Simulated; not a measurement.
Theory: DFT PBE, scalar-relativistic, plane waves, PAW. All cells share a 420 eV cutoff and Γ-centred k meshes spaced at most about 0.3 Å⁻¹ (about 0.25 or finer for metals, 2π included). No spin polarisation.

These are static total energies at zero pressure.

Task: Order these relaxed structures of Sc3Ta by energy, lowest first, with the energy over the lowest of them.
A.

```xyz
4
Lattice="4.4445 0.0000 0.0000 0.0000 4.4445 0.0000 0.0000 0.0000 4.4445" Properties=species:S:1:pos:R:3 pbc="T T T"
Sc    2.2222    0.0000    0.0000
Sc    0.0000    2.2222    0.0000
Sc    0.0000    0.0000    2.2222
Ta    2.2222    2.2222    2.2222
```

B.

```xyz
8
Lattice="6.3805 0.0000 0.0000 -3.1903 5.5257 0.0000 0.0000 0.0000 5.0190" Properties=species:S:1:pos:R:3 pbc="T T T"
Sc    1.6522    0.9539    3.7643
Sc    4.7284    0.9539    3.7643
Sc    3.1903    3.6179    3.7643
Sc    1.5381    4.5718    1.2548
Sc   -1.5381    4.5718    1.2548
Sc    0.0000    1.9077    1.2548
Ta    3.1903    1.8419    1.2548
Ta    0.0000    3.6838    3.7643
```

C.

```xyz
4
Lattice="5.0691 0.0000 0.0000 -2.5346 4.3900 0.0000 0.0000 0.0000 5.1441" Properties=species:S:1:pos:R:3 pbc="T T T"
Sc    0.0000    0.0000    0.0000
Sc    0.0000    2.9267    2.5721
Sc    2.5346    1.4633    2.5721
Ta    0.0000    0.0000    2.5721
```

Result: B (0 meV/atom), A (47 meV/atom), C (672 meV/atom). Forms: B Ni3Sn (D0_19) type, P6_3/mmc; A Cu3Au (L1_2) type, Pm-3m; C Li3N type, P6/mmm. Counting all near atoms (those within 1.25 times the shortest distance at each site; a plus sign parts nearer from farther groups; a slash parts the counts of unlike sites): B has Sc 12, Ta 12; A has Sc 12, Ta 12; C has Sc 2/6, Ta 2+6. All come from invented guesses. Even the lowest of the cells shown lies +0.13 eV/atom against the elements.

These runs have no spin–orbit coupling, which can matter for Ta. Cells relaxed within their symmetry can be saddle points. Some structure types and database cells were kept out of the candidates from the start, so a known form may be missing.
